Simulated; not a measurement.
# GeI2: one candidate of a structure search, part 2 of 3

Aim: relax a trial structure of GeI2 and see where it ends.

DFT PBE, scalar-relativistic, plane waves, PAW.

## (3) A loose first relaxation

File input.yaml:

```yaml
crystal:
  lattice:
    - [4.129998, 0.0, 0.0]
    - [-2.064999, 3.576683, 0.0]
    - [0.0, 0.0, 18.0]
  atoms:
    - { symbol: Ge, position: [0.0, 0.0, 0.5] }
    - { symbol: I, position: [0.66666667, 0.33333333, 0.59430556] }
    - { symbol: I, position: [0.33333333, 0.66666667, 0.40569444] }
  periodic: [true, true, false]
basis:
  ecutwfc: 420
kpoints:
  mp_grid: { grid: [6, 6, 1] }
hamiltonian:
  xc: pbe
scf:
  occupations: { method: gaussian, width: 0.1 }
  lower_state_search: "off"
output:
  forces: true
  stress: true
  eigenvalues: true
relax:
  adjacent_minimum: "off"
  f_tol: 0.04
  max_steps: 70
  cell: { stress_2d_tol: 0.16 }
```

Launch:

```
> dft run input.yaml --threads 1 --pin off --max-ram 2560MiB --backend cpu --events-out ev --progress --plain --runs-dir out
```

The program printed:

```text
Warning: crystal.periodic: the lattice vector that does not repeat stood 0.000° off the slab's normal, 18.000 Å along it as the deck builds it. The run solves the slab on a vector along the normal, 30.590 Å long, with every atom where it was (on the deck's vector they left 14.60 Å outside them, and the widest stretch free of ions among them is 1.70 Å). A fractional position that the run reports is one of the run's cell, which starts as this one, and not of the deck's: it goes into a deck with that cell's vectors. The slab on that cell runs as it stands in a deck that lists each atom with its symbol and moment, types crystal.periodic and leaves out crystal.checkpoint, crystal.saddle_side, crystal.structure_sha256, crystal.space_group, crystal.setting, crystal.reduce_to_primitive, crystal.supercell, crystal.defects and each atom's wyckoff. Where those keys changed the vectors of the plane, lay the indices of each lattice_plane and lattice_line anew on these rows. Along the normal they count this vector already. An outside_sphere can name other atoms there (type this run's as sites). In the order of the run's atom list the slab is: crystal.lattice: [[4.129998, 0.0, 0.0], [-2.064999, 3.576683, 0.0], [0.0, -0.0, 30.59000032]]; position: [0.0, 0.0, 0.2942137922802088]; position: [0.6666666699999999, 0.33333333, 0.3497057851616263]; position: [0.3333333300000001, 0.6666666700000001, 0.23872179939879123];
Warning: RAYON_NUM_THREADS=1 ignored (pool sized by the plan → 1); use --threads N
crystal.periodic: the lattice vector that does not repeat stood 0.000° off the slab's normal, 18.000 Å along it as the deck builds it. The run solves the slab on a vector along the normal, 30.590 Å long, with every atom where it was (on the deck's vector they left 14.60 Å outside them, and the widest stretch free of ions among them is 1.70 Å). A fractional position that the run reports is one of the run's cell, which starts as this one, and not of the deck's: it goes into a deck with that cell's vectors. The slab on that cell runs as it stands in a deck that lists each atom with its symbol and moment, types crystal.periodic and leaves out crystal.checkpoint, crystal.saddle_side, crystal.structure_sha256, crystal.space_group, crystal.setting, crystal.reduce_to_primitive, crystal.supercell, crystal.defects and each atom's wyckoff. Where those keys changed the vectors of the plane, lay the indices of each lattice_plane and lattice_line anew on these rows. Along the normal they count this vector already. An outside_sphere can name other atoms there (type this run's as sites). In the order of the run's atom list the slab is: crystal.lattice: [[4.129998, 0.0, 0.0], [-2.064999, 3.576683, 0.0], [0.0, -0.0, 30.59000032]]; position: [0.0, 0.0, 0.2942137922802088]; position: [0.6666666699999999, 0.33333333, 0.3497057851616263]; position: [0.3333333300000001, 0.6666666700000001, 0.23872179939879123];
Engine: dft, x86_64-unknown-linux-gnu
Pseudopotentials: kind: paw
Pseudopotential: Ge, paw, valence charge 14, recommended cutoff 420 eV (normal), Ge.paw
Pseudopotential: I, paw, valence charge 17, recommended cutoff 420 eV (normal), I.paw
Functional definition: PBE
  parameter kappa = 0.804
  parameter beta = 0.06672455060314922
  exchange = pbe_x(kappa = kappa, mu = beta*pi^2/3)
  correlation = pbe_c(beta = beta)
Crystal: 3 atoms, lattice volume = 451.866 Å³
Basis set: ecut = 420 eV, 8683 PW (Γ), exchange–correlation on 60×60×432 points (8 copies of the dense FFT grid, shifted against one another)
Bands: 29, of which v1, the nominal top of the filled ones, is band 24 counted from 1 (23 counted from 0)
Symmetry: 12 space group operations
Space group: P-3m1 (ITA 164), of the structure as read, at distance tolerance 7.7e-5 Å
k-points: 7 of 36
Non-local potential: Ge, projectors of the file, l = 0: 2, l = 1: 2, l = 2: 3, l = 3: 1
Non-local potential: I, projectors of the file, l = 0: 2, l = 1: 2, l = 2: 2, l = 3: 2
PAW form: soft (Blöchl's): semilocal exchange-correlation on the pseudo side does not see the compensation charge
PAW one-centre angular grid: Ge, 590 points (default); XC on 64 Gauss nodes
PAW one-centre angular grid: I, 590 points (default); XC on 64 Gauss nodes
Initial density: superposition of atomic densities (neutral atoms: chi_scale 0, normalization atom), corrected by the library's trained network
Initial wavefunctions: pseudopotential atomic-orbital guess
Functional: x = pbe(κ = 0.804, μ = 0.2195149727645171), c = pbe(β = 0.06672455060314922)
SCF iter   1: F=—  HF=-19321.713940 eV  |F-HF|=—  |Δ(HF+E_count)|=         —  Δρ=5.74e-4  dr2=2.62e-3  ethr=1.77e-3  ⟨swp⟩=13.4  Hψ=1318  notcnv=0
preconditioner: auto → Resta (q_TF=auto, 1.878 Å⁻¹)  ε∞=1.6  [insulator: Δε(μ)=2.058 eV  Ē_g=9.353 eV  σ=0.100 eV  W_gap=1.00  n_scr=60 (ndim 8)  ℏωp=7.4 eV  f_vac=0.761  D(μ)=0.00/eV (n_scr^D=0)  ε∞_Penn≈1.6  vacuum switching on, ρ_ref=6.3e-3 e/Å³]
SCF iter   2: F=—  HF=-19321.711036 eV  |F-HF|=—  |Δ(HF+E_count)|=   2.90e-3  Δρ=3.15e-4  dr2=6.17e-4  ethr=5.46e-6  ⟨swp⟩=4.0  Hψ=527  notcnv=0  defer=2
SCF iter   3: F=—  HF=-19321.711507 eV  |F-HF|=—  |Δ(HF+E_count)|=   4.71e-4  Δρ=1.33e-4  dr2=1.51e-4  ethr=1.29e-6  ⟨swp⟩=2.9  Hψ=394  notcnv=0  defer=2
SCF iter   4: F=—  HF=-19321.711575 eV  |F-HF|=—  |Δ(HF+E_count)|=   6.76e-5  Δρ=5.13e-5  dr2=2.84e-5  ethr=3.15e-7  ⟨swp⟩=2.9  Hψ=379  notcnv=0  defer=2
SCF iter   5: F=—  HF=-19321.711638 eV  |F-HF|=—  |Δ(HF+E_count)|=   6.24e-5  Δρ=2.10e-5  dr2=6.55e-6  ethr=5.92e-8  ⟨swp⟩=3.7  Hψ=400  notcnv=0  defer=4
SCF iter   6: F=—  HF=-19321.711640 eV  |F-HF|=—  |Δ(HF+E_count)|=   2.75e-6  Δρ=6.58e-6  dr2=2.00e-7  ethr=1.37e-8  ⟨swp⟩=3.0  Hψ=315  notcnv=0  defer=5
iter 7 did not close the SCF: its close was put off until two iterations running show no level that it waits for move by more than its bar (scf_convergence_deferred on its scf_iter line)
SCF iter   7: F=-19321.711642 eV  HF=-19321.711642 eV  |F-HF|=1.61e-7  |Δ(HF+E_count)|=   1.84e-6  Δρ=1.62e-6  dr2=2.33e-8  ethr=2.08e-10  ⟨swp⟩=17.4  Hψ=1120  notcnv=0
iter 8 did not close the SCF: its close was put off until two iterations running show no level that it waits for move by more than its bar (scf_convergence_deferred on its scf_iter line)
SCF iter   8: F=-19321.711642 eV  HF=-19321.711642 eV  |F-HF|=1.22e-8  |Δ(HF+E_count)|=   1.61e-7  Δρ=3.49e-7  dr2=4.01e-10  ethr=4.85e-11  ⟨swp⟩=6.6  Hψ=794  notcnv=0
SCF iter   9: F=-19321.711642 eV  HF=-19321.711642 eV  |F-HF|=1.96e-9  |Δ(HF+E_count)|=   1.04e-8  Δρ=5.39e-8  dr2=1.16e-11  ethr=1.00e-12  ⟨swp⟩=2.9  Hψ=721  notcnv=0
SCF 1 converged in 9 iterations: F = -19321.711642 eV  dr2 = 1.16e-11
relax step   1: F+E_penalty+E_count = -19321.71164229 eV  Δ(F+E_penalty+E_count) = +0.000e0 eV  max|allowed force component| = 5.876e-1 eV/Å  Δτ_max = 0.0000 Å  P = +2.674 N/m  Ω = 451.866 Å³  fix = [c, alpha, beta]  reactions: c +0.000 N/m  (9 SCF iters, dr2 threshold 1.00e-7 eV, accepted)
Crystal: 3 atoms, lattice volume = 465.309 Å³
Basis set: ecut = 420 eV, 8941 PW (Γ), exchange–correlation on 60×60×432 points (8 copies of the dense FFT grid, shifted against one another)
Initial density: handed on by an earlier stage of this run
Initial wavefunctions: those handed on with the density
iter 1 solved again at ethr=1.83e-4 eV; its pass at ethr=3.10e-3 eV (dr2=8.80e-2 eV) is discarded
SCF iter   1: F=—  HF=-19321.814627 eV  |F-HF|=—  |Δ(HF+E_count)|=         —  Δρ=2.81e-3  dr2=8.76e-2  ethr=1.83e-4  ⟨swp⟩=2.0  Hψ=1321  notcnv=0
preconditioner: auto → Resta (q_TF=auto, 1.868 Å⁻¹)  ε∞=1.7  [insulator: Δε(μ)=2.430 eV  Ē_g=9.028 eV  σ=0.100 eV  W_gap=1.00  n_scr=60 (ndim 8)  ℏωp=7.3 eV  f_vac=0.752  D(μ)=0.00/eV (n_scr^D=0)  ε∞_Penn≈1.7  vacuum switching on, ρ_ref=5.9e-3 e/Å³]
SCF iter   2: F=—  HF=-19321.800583 eV  |F-HF|=—  |Δ(HF+E_count)|=   1.40e-2  Δρ=1.39e-3  dr2=2.28e-2  ethr=1.82e-4  ⟨swp⟩=3.0  Hψ=354  notcnv=0  defer=1
SCF iter   3: F=—  HF=-19321.796085 eV  |F-HF|=—  |Δ(HF+E_count)|=   4.50e-3  Δρ=8.12e-4  dr2=1.89e-3  ethr=4.75e-5  ⟨swp⟩=2.9  Hψ=330  notcnv=0  defer=1
SCF iter   4: F=—  HF=-19321.795939 eV  |F-HF|=—  |Δ(HF+E_count)|=   1.46e-4  Δρ=1.83e-4  dr2=9.35e-5  ethr=3.94e-6  ⟨swp⟩=2.7  Hψ=271  notcnv=0  defer=1
SCF iter   5: F=—  HF=-19321.795988 eV  |F-HF|=—  |Δ(HF+E_count)|=   4.92e-5  Δρ=3.02e-5  dr2=3.14e-6  ethr=1.95e-7  ⟨swp⟩=3.1  Hψ=377  notcnv=0  defer=1
SCF iter   6: F=—  HF=-19321.795991 eV  |F-HF|=—  |Δ(HF+E_count)|=   2.73e-6  Δρ=1.21e-5  dr2=6.50e-7  ethr=6.25e-10  ⟨swp⟩=16.0  Hψ=1323  notcnv=0
SCF iter   7: F=-19321.795992 eV  HF=-19321.795992 eV  |F-HF|=4.77e-8  |Δ(HF+E_count)|=   4.66e-7  Δρ=3.28e-6  dr2=2.74e-8  ethr=6.25e-10  ⟨swp⟩=8.3  Hψ=853  notcnv=0
SCF 2 converged in 7 iterations: F = -19321.795992 eV  dr2 = 2.74e-8
relax step   2: F+E_penalty+E_count = -19321.79599158 eV  Δ(F+E_penalty+E_count) = -8.435e-2 eV  max|allowed force component| = 2.582e-1 eV/Å  Δτ_max = 0.1587 Å  P = +0.361 N/m  Ω = 465.309 Å³  energy of the carried Pulay correction = -3.448e-4 eV  fix = [c, alpha, beta]  reactions: c +0.000 N/m  (7 SCF iters, dr2 threshold 3.00e-7 eV, accepted)
Crystal: 3 atoms, lattice volume = 475.001 Å³
Basis set: ecut = 420 eV, 9253 PW (Γ), exchange–correlation on 60×60×432 points (8 copies of the dense FFT grid, shifted against one another)
iter 1 solved again at ethr=1.27e-5 eV; its pass at ethr=3.10e-3 eV (dr2=6.10e-3 eV) is discarded
SCF iter   1: F=—  HF=-19321.826074 eV  |F-HF|=—  |Δ(HF+E_count)|=         —  Δρ=1.04e-3  dr2=6.04e-3  ethr=1.27e-5  ⟨swp⟩=2.9  Hψ=1305  notcnv=0
preconditioner: auto → Resta (q_TF=auto, 1.862 Å⁻¹)  ε∞=1.6  [insulator: Δε(μ)=2.203 eV  Ē_g=9.044 eV  σ=0.100 eV  W_gap=1.00  n_scr=60 (ndim 8)  ℏωp=7.2 eV  f_vac=0.757  D(μ)=0.00/eV (n_scr^D=0)  ε∞_Penn≈1.6  vacuum switching on, ρ_ref=5.9e-3 e/Å³]
SCF iter   2: F=—  HF=-19321.825040 eV  |F-HF|=—  |Δ(HF+E_count)|=   1.03e-3  Δρ=4.73e-4  dr2=1.43e-3  ethr=1.26e-5  ⟨swp⟩=2.1  Hψ=262  notcnv=0
SCF iter   3: F=—  HF=-19321.824778 eV  |F-HF|=—  |Δ(HF+E_count)|=   2.62e-4  Δρ=2.92e-4  dr2=2.60e-4  ethr=2.98e-6  ⟨swp⟩=3.4  Hψ=358  notcnv=0
SCF iter   4: F=—  HF=-19321.824787 eV  |F-HF|=—  |Δ(HF+E_count)|=   9.70e-6  Δρ=1.09e-4  dr2=3.60e-5  ethr=5.42e-7  ⟨swp⟩=2.4  Hψ=281  notcnv=0
SCF iter   5: F=—  HF=-19321.824787 eV  |F-HF|=—  |Δ(HF+E_count)|=   2.34e-7  Δρ=1.95e-5  dr2=1.40e-6  ethr=7.50e-8  ⟨swp⟩=2.7  Hψ=354  notcnv=0
SCF iter   6: F=-19321.824788 eV  HF=-19321.824788 eV  |F-HF|=5.68e-8  |Δ(HF+E_count)|=   4.80e-7  Δρ=2.09e-6  dr2=3.36e-8  ethr=6.25e-10  ⟨swp⟩=12.1  Hψ=1146  notcnv=0
SCF 3 converged in 6 iterations: F = -19321.824788 eV  dr2 = 3.36e-8
relax step   3: F+E_penalty+E_count = -19321.82478759 eV  Δ(F+E_penalty+E_count) = -2.880e-2 eV  max|allowed force component| = 5.602e-2 eV/Å  Δτ_max = 0.0690 Å  P = +0.386 N/m  Ω = 475.001 Å³  energy of the carried Pulay correction = -5.872e-4 eV  fix = [c, alpha, beta]  reactions: c +0.000 N/m  (6 SCF iters, dr2 threshold 3.00e-7 eV, accepted)
Crystal: 3 atoms, lattice volume = 486.016 Å³
Basis set: ecut = 420 eV, 9469 PW (Γ), exchange–correlation on 60×60×432 points (8 copies of the dense FFT grid, shifted against one another)
iter 1 solved again at ethr=1.77e-6 eV; its pass at ethr=3.10e-3 eV (dr2=8.47e-4 eV) is discarded
SCF iter   1: F=—  HF=-19321.832296 eV  |F-HF|=—  |Δ(HF+E_count)|=         —  Δρ=5.34e-4  dr2=9.10e-4  ethr=1.77e-6  ⟨swp⟩=3.9  Hψ=1445  notcnv=0
preconditioner: auto → Resta (q_TF=auto, 1.855 Å⁻¹)  ε∞=1.6  [insulator: Δε(μ)=2.141 eV  Ē_g=9.048 eV  σ=0.100 eV  W_gap=1.00  n_scr=60 (ndim 8)  ℏωp=7.1 eV  f_vac=0.760  D(μ)=0.00/eV (n_scr^D=0)  ε∞_Penn≈1.6  vacuum switching on, ρ_ref=5.9e-3 e/Å³]
SCF iter   2: F=—  HF=-19321.832123 eV  |F-HF|=—  |Δ(HF+E_count)|=   1.73e-4  Δρ=2.61e-4  dr2=1.98e-4  ethr=1.77e-6  ⟨swp⟩=2.0  Hψ=238  notcnv=0
SCF iter   3: F=—  HF=-19321.832157 eV  |F-HF|=—  |Δ(HF+E_count)|=   3.37e-5  Δρ=8.47e-5  dr2=1.12e-4  ethr=4.12e-7  ⟨swp⟩=3.7  Hψ=390  notcnv=0
SCF iter   4: F=—  HF=-19321.832137 eV  |F-HF|=—  |Δ(HF+E_count)|=   2.02e-5  Δρ=2.25e-5  dr2=1.79e-6  ethr=2.34e-7  ⟨swp⟩=2.3  Hψ=290  notcnv=0
SCF iter   5: F=-19321.832139 eV  HF=-19321.832139 eV  |F-HF|=4.04e-8  |Δ(HF+E_count)|=   2.10e-6  Δρ=5.55e-6  dr2=9.74e-8  ethr=4.33e-10  ⟨swp⟩=9.7  Hψ=1256  notcnv=0
SCF 4 converged in 5 iterations: F = -19321.832139 eV  dr2 = 9.74e-8
relax step   4: F+E_penalty+E_count = -19321.83213904 eV  Δ(F+E_penalty+E_count) = -7.351e-3 eV  max|allowed force component| = 1.741e-2 eV/Å  Δτ_max = 0.0397 Å  P = +0.162 N/m  Ω = 486.016 Å³  energy of the carried Pulay correction = -8.567e-4 eV  fix = [c, alpha, beta]  reactions: c +0.000 N/m  (5 SCF iters, dr2 threshold 2.08e-7 eV, accepted)
Crystal: 3 atoms, lattice volume = 489.492 Å³
Basis set: ecut = 420 eV, 9517 PW (Γ), exchange–correlation on 60×60×432 points (8 copies of the dense FFT grid, shifted against one another)
iter 1 solved again at ethr=3.00e-7 eV; its pass at ethr=3.10e-3 eV (dr2=1.44e-4 eV) is discarded
SCF iter   1: F=—  HF=-19321.832663 eV  |F-HF|=—  |Δ(HF+E_count)|=         —  Δρ=8.98e-5  dr2=1.32e-4  ethr=3.00e-7  ⟨swp⟩=5.0  Hψ=1452  notcnv=0
preconditioner: auto → Resta (q_TF=auto, 1.853 Å⁻¹)  ε∞=1.6  [insulator: Δε(μ)=2.136 eV  Ē_g=9.034 eV  σ=0.100 eV  W_gap=1.00  n_scr=60 (ndim 8)  ℏωp=7.1 eV  f_vac=0.760  D(μ)=0.00/eV (n_scr^D=0)  ε∞_Penn≈1.6  vacuum switching on, ρ_ref=5.9e-3 e/Å³]
SCF iter   2: F=—  HF=-19321.832636 eV  |F-HF|=—  |Δ(HF+E_count)|=   2.61e-5  Δρ=4.13e-5  dr2=2.75e-5  ethr=2.74e-7  ⟨swp⟩=2.0  Hψ=252  notcnv=0
SCF iter   3: F=—  HF=-19321.832659 eV  |F-HF|=—  |Δ(HF+E_count)|=   2.21e-5  Δρ=2.11e-5  dr2=3.12e-6  ethr=5.73e-8  ⟨swp⟩=2.4  Hψ=255  notcnv=0
SCF iter   4: F=—  HF=-19321.832659 eV  |F-HF|=—  |Δ(HF+E_count)|=   4.03e-7  Δρ=5.16e-6  dr2=1.44e-7  ethr=6.49e-9  ⟨swp⟩=2.7  Hψ=284  notcnv=0
SCF iter   5: F=-19321.832659 eV  HF=-19321.832659 eV  |F-HF|=8.12e-9  |Δ(HF+E_count)|=   1.69e-7  Δρ=1.24e-6  dr2=9.34e-9  ethr=7.66e-11  ⟨swp⟩=11.0  Hψ=1063  notcnv=0
SCF 5 converged in 5 iterations: F = -19321.832659 eV  dr2 = 9.34e-9
relax step   5: F+E_penalty+E_count = -19321.83265911 eV  Δ(F+E_penalty+E_count) = -5.201e-4 eV  max|allowed force component| = 1.371e-3 eV/Å  Δτ_max = 0.0023 Å  P = +0.018 N/m  Ω = 489.492 Å³  energy of the carried Pulay correction = -9.404e-4 eV  fix = [c, alpha, beta]  reactions: c +0.000 N/m  (5 SCF iters, dr2 threshold 3.68e-8 eV, accepted)
Initial wavefunctions: pseudopotential atomic-orbital guess (no wavefunctions were taken with the density)
iter 1 solved again at ethr=4.42e-6 eV; its pass at ethr=3.10e-3 eV (dr2=2.12e-3 eV) is discarded
SCF iter   1: F=—  HF=-19321.779452 eV  |F-HF|=—  |Δ(HF+E_count)|=         —  Δρ=6.30e-4  dr2=7.41e-5  ethr=4.42e-6  ⟨swp⟩=4.0  Hψ=1740  notcnv=0
preconditioner: auto → Resta (q_TF=auto, 1.853 Å⁻¹)  ε∞=1.6  [insulator: Δε(μ)=2.133 eV  Ē_g=8.992 eV  σ=0.100 eV  W_gap=1.00  n_scr=60 (ndim 8)  ℏωp=7.1 eV  f_vac=0.760  D(μ)=0.00/eV (n_scr^D=0)  ε∞_Penn≈1.6  vacuum switching on, ρ_ref=5.9e-3 e/Å³]
SCF iter   2: F=—  HF=-19321.815774 eV  |F-HF|=—  |Δ(HF+E_count)|=   3.63e-2  Δρ=3.16e-4  dr2=2.67e-5  ethr=1.54e-7  ⟨swp⟩=3.1  Hψ=373  notcnv=0
SCF iter   3: F=—  HF=-19321.828459 eV  |F-HF|=—  |Δ(HF+E_count)|=   1.27e-2  Δρ=1.50e-4  dr2=5.77e-6  ethr=5.56e-8  ⟨swp⟩=3.0  Hψ=319  notcnv=0
SCF iter   4: F=—  HF=-19321.832691 eV  |F-HF|=—  |Δ(HF+E_count)|=   4.23e-3  Δρ=5.40e-5  dr2=1.19e-6  ethr=1.20e-8  ⟨swp⟩=3.1  Hψ=325  notcnv=0
SCF iter   5: F=—  HF=-19321.833368 eV  |F-HF|=—  |Δ(HF+E_count)|=   6.76e-4  Δρ=1.99e-5  dr2=2.73e-7  ethr=2.47e-9  ⟨swp⟩=3.0  Hψ=343  notcnv=0
SCF iter   6: F=—  HF=-19321.833528 eV  |F-HF|=—  |Δ(HF+E_count)|=   1.60e-4  Δρ=4.08e-6  dr2=2.30e-8  ethr=5.68e-10  ⟨swp⟩=2.7  Hψ=321  notcnv=0
SCF iter   7: F=—  HF=-19321.833543 eV  |F-HF|=—  |Δ(HF+E_count)|=   1.50e-5  Δρ=5.82e-7  dr2=2.09e-9  ethr=4.79e-11  ⟨swp⟩=3.1  Hψ=303  notcnv=0
SCF iter   8: F=—  HF=-19321.833543 eV  |F-HF|=—  |Δ(HF+E_count)|=   6.43e-7  Δρ=1.76e-7  dr2=2.19e-10  ethr=4.35e-12  ⟨swp⟩=3.0  Hψ=332  notcnv=0
SCF iter   9: F=-19321.833543 eV  HF=-19321.833543 eV  |F-HF|=1.02e-9  |Δ(HF+E_count)|=   1.56e-9  Δρ=1.96e-8  dr2=2.53e-12  ethr=1.00e-12  ⟨swp⟩=13.3  Hψ=1032  notcnv=0
SCF 6 converged in 9 iterations: F = -19321.833543 eV  dr2 = 2.53e-12
relax step   6: F+E_penalty+E_count = -19321.83354344 eV  Δ(F+E_penalty+E_count) = -8.843e-4 eV  max|allowed force component| = 1.395e-3 eV/Å  Δτ_max = 0.0000 Å  P = +0.020 N/m  Ω = 489.492 Å³  fix = [c, alpha, beta]  reactions: c +0.000 N/m  stress off target by 2.00e-2 N/m on what of the cell is left free  SCF on the basis re-selected at this cell (its energy is not comparable with the rows above)  (9 SCF iters)
basis re-selected at this cell: Δ(F+E_penalty+E_count) = -8.843e-4 eV, ΔP = +0.002 N/m vs the last step (what re-selecting the basis moved, of the pressure what is left beyond the Pulay correction that the steps carried, after the strain that the cell walked since its last selection, with what the two solves' SCF thresholds leave and, on support functions, any second-order correction that the steps lacked; it is no measure of the basis error at this ecutwfc). This SCF's stress stands 2.00e-2 N/m from its target on what of the cell is left free (relax.cell.stress_2d_tol is 1.60e-1 N/m) and its largest allowed force component is 1.40e-3 eV/Å (relax.f_tol is 4.00e-2 eV/Å): within both
SCF converged after 9 iterations
Free energy (F): -19321.833543 eV
Harris-Foulkes:  -19321.833543 eV  (|F-HF|=1.02e-9)
Internal energy: -19321.833543 eV  (E = F + TS)
E sigma→0 (E₀):  -19321.833543 eV
Fermi energy:    -4.922222 eV
--- Per-component energies (eV) ---
  E_band       = -1490.680322
  E_kinetic    = 484.318684
  E_local      = -82800.616016  (includes V_loc(G=0)·N_el)
  E_nonlocal   = 229.872755
  E_hartree    = 41023.185991
  E_xc         = -330.098658
  E_vxc        = -319.232403  (∫ρ·V_xc dr)
  E_paw        = -11644.389990  (= ΣΔE_a)
  E_vpaw       = -1131.395474  (= ΣTr[D̂ρ^β])
  E_aug_tail   = 0.000299  (compensation charges beyond the density's cutoff)
  E_ewald      = 33715.893390
  E_smearing   = -0.000000  (= −TS)
  E_closure    = 0.000000  (closes the sum)
  Σ components = -19321.833543   (vs F -19321.833543, Δ=0.00e0)
--- Forces (eV/Å), atoms counted from 1 ---
  atom   1  Ge    -0.00000000     0.00000000     0.00000000
  atom   2  I      0.00000000     0.00000000    -0.00139524
  atom   3  I     -0.00000000    -0.00000000     0.00139524
  max |Σ_I F_I| component: 2.31e-18 eV/Å
--- 2D stress c σ (N/m, compression-positive) ---
        0.020020       0.000000      -0.000000
        0.000000       0.020020       0.000000
       -0.000000       0.000000       0.000000
  P = ½ c Tr σ = 0.0200 N/m
--- Band table (eV; the first three rows and the last of 7) ---
  k-point 0: bands = ["-50.0584", "-50.0584", "-50.0583", "-50.0583", "-50.0572", "-50.0572", "-50.0569", "-50.0569", "-50.0567", "-50.0566", "-30.1236", "-30.1236", "-30.1230", "-30.1214", "-30.1214", "-18.4207", "-17.7359", "-12.4694", "-7.3720", "-6.9887", "-6.9887", "-6.7519", "-6.7519", "-6.5187", "-3.8605", "-3.2210", "-3.2210", "-0.6024", "-0.4077"]
  k-point 1: bands = ["-50.0584", "-50.0583", "-50.0583", "-50.0582", "-50.0572", "-50.0572", "-50.0570", "-50.0569", "-50.0566", "-50.0565", "-30.1241", "-30.1234", "-30.1227", "-30.1214", "-30.1211", "-18.2709", "-17.6622", "-12.5976", "-8.1544", "-7.5265", "-7.4360", "-7.2608", "-6.6810", "-5.9924", "-3.4265", "-2.9191", "-2.7717", "-0.2920", "-0.1636"]
  k-point 2: bands = ["-50.0584", "-50.0583", "-50.0580", "-50.0580", "-50.0573", "-50.0572", "-50.0571", "-50.0569", "-50.0564", "-50.0564", "-30.1253", "-30.1233", "-30.1224", "-30.1212", "-30.1202", "-17.9064", "-17.5267", "-12.9956", "-9.1910", "-8.1758", "-7.9478", "-7.1591", "-6.8222", "-6.5035", "-3.0677", "-2.4970", "-2.1594", "-0.3593", "0.4801"]
  k-point 6: bands = ["-50.0582", "-50.0581", "-50.0581", "-50.0581", "-50.0573", "-50.0571", "-50.0571", "-50.0570", "-50.0563", "-50.0563", "-30.1246", "-30.1246", "-30.1217", "-30.1206", "-30.1206", "-17.4980", "-17.4980", "-13.3544", "-9.0983", "-9.0983", "-8.8175", "-7.2317", "-7.2317", "-6.2092", "-2.3299", "-2.3299", "-1.9111", "1.1815", "1.6642"]
--- Relaxed structure (5 steps of the walk, 5 accepted, 1 SCFs on fresh bases) ---
  F+E_penalty+E_count = -19321.83354344 eV   max|allowed force component| = 1.395e-3 eV/Å   (the final SCF, on the basis selected at the relaxed cell)
  cell:  # Å, volume = 489.4924 Å³
    - [4.298509890263262, 4.42258076625839e-33, 3.8054067678793525e-80]
    - [-2.149254945131631, 3.722618763386645, -4.483899575002103e-80]
    - [2.8185824125605547e-79, -2.2075982205346095e-79, 30.59000032]
  atoms:
    - { symbol: Ge, position: [6.56995746922547e-34, 4.279700020023203e-34, 0.2942137922802088] }
    - { symbol: I, position: [0.6666666666666666, 0.3333333333333334, 0.35126689524426824] }
    - { symbol: I, position: [0.33333333333333337, 0.6666666666666669, 0.23716068931614934] }
```

Run time: 2 min. Hardware: 1 thread of Intel Xeon at 2.50GHz (Skylake/Cascade Lake), shared host; peak memory 0.65 GiB.

The steps of the relaxation:

```csv
step,energy from step 1 (eV/cell),largest force component (eV/Å),area (Å²)
1,0.0000,0.5876,14.772
2,-0.0844,0.2582,15.211
3,-0.1131,0.0560,15.528
4,-0.1205,0.0174,15.888
5,-0.1210,0.0014,16.002
6,-0.1219,0.0014,16.002
```

Step 1 is the start. The plane-wave basis is chosen anew at step 6, where the geometry repeats and the energy can jump. The program itself set the box along c to 30.6 Å, to cut off the images.

```csv
,before,after
a (Å),4.130,4.299
b (Å),4.130,4.299
γ (°),120.0,120.0
area (Å²/atom),4.92,5.33
thickness between outermost nuclei (Å),3.40,3.49
shortest distance (Å),2.927,3.034
layer group,p-3m1 (No. 72),p-3m1 (No. 72)
```

[end of part 2 of 3]
